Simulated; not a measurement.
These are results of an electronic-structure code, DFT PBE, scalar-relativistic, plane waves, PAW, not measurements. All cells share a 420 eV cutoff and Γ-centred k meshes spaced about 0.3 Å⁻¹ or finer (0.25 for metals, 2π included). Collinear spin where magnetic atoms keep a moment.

All energies are static (0 K, no zero-point motion).

Two relaxed structures of CsLiCr2Te2S3:

A. (ferromagnetic moments up to 2.4 μB) Space group Pmmm (No. 47), orthorhombic, a = 4.252 Å, b = 5.354 Å, c = 10.328 Å. Cs is surrounded by 4 S at 3.42 Å, 4 Te at 3.81 Å, 4 S at 4.02 Å and 8 Cr at 4.09 Å; around Li lie 4 Te at 2.92 Å and 4 S at 3.44 Å; Cr has 3 S at 2.25 Å, 2 Te at 2.83 Å and 4 Cs at 4.09 Å; Te is surrounded by 2 Cr at 2.83 Å, 2 Li at 2.92 Å, 4 S at 3.42 Å and 2 Cs at 3.81 Å; around S on a site of symmetry mmm lie 2 Cr at 2.25 Å and 4 Cs at 3.42 Å; 1 more site not described.

B. (ferromagnetic moments up to 2.6 μB) Space group P4mm (No. 99), tetragonal, a = 4.740 Å, c = 10.805 Å. Cs is surrounded by 4 S at 3.35 Å, 1 Li at 3.50 Å, 4 S at 3.66 Å, 8 Cr at 4.01–4.05 Å and 4 Te at 4.26 Å; around Li lie 4 S at 2.47 Å and 1 Cs at 3.50 Å; around Cr on its first site lie 1 S at 2.21 Å, 4 Te at 2.69 Å and 4 Cs at 4.05 Å; Te has 2 Cr at 2.69 Å and 4 Te at 3.35 Å; S on a site of symmetry 4mm is surrounded by 2 Cr at 2.21–2.27 Å and 4 Cs at 3.35 Å; 2 more sites not described.

Question: Which would you expect to be lower, and how large is the difference?

Answer: B is lower, by 55 meV/atom. A has space group Pmmm (No. 47), 26.1 Å³/atom and no gap on its mesh; B has space group P4mm (No. 99), 27.0 Å³/atom and no gap. Counting S or Te atoms around Cr, Cs and Li (for each partner element, those within 1.25 times its shortest distance or 1.15 times the sum of covalent radii, where it is the nearest in units of that sum or under 1.3; a plus sign parts groups by distance over the sum of covalent radii), A has Cs 8+4, Li 4, Cr 5 and B has Cs 12, Li 4, Cr 5. Both come from trial cells of a structure search, whose lowest cell (P1, 30.4 Å³/atom) lies 106 meV/atom below the lower of the two.

No dispersion correction is applied, so the spacing and binding between layers, chains or molecules are poorly described (P4mm), and this can change margins and order among such cells. Spin–orbit coupling, which can matter for Te, is left out. No Hubbard U is applied to the 3d shell of Cr. The magnetic state reached may not be the lowest. Cells relaxed within their symmetry can be saddle points. Some structure types and database cells were kept out of the candidates from the start, so a known form may be missing.

Run times: 3 of the runs behind this (PBE cell relaxation; inputs of 9 atoms) needed 3.1 to 18 min of wall time each, on 1 to 16 threads of Intel Xeon Platinum 8488C (Sapphire Rapids). Launch command of the longest: `dft run input.yaml --threads 1 --pin off --max-ram 2816MiB --backend cpu --events-out ev --progress --plain --runs-dir out`. The hosts were shared, so the times are rough. The program was a development build.
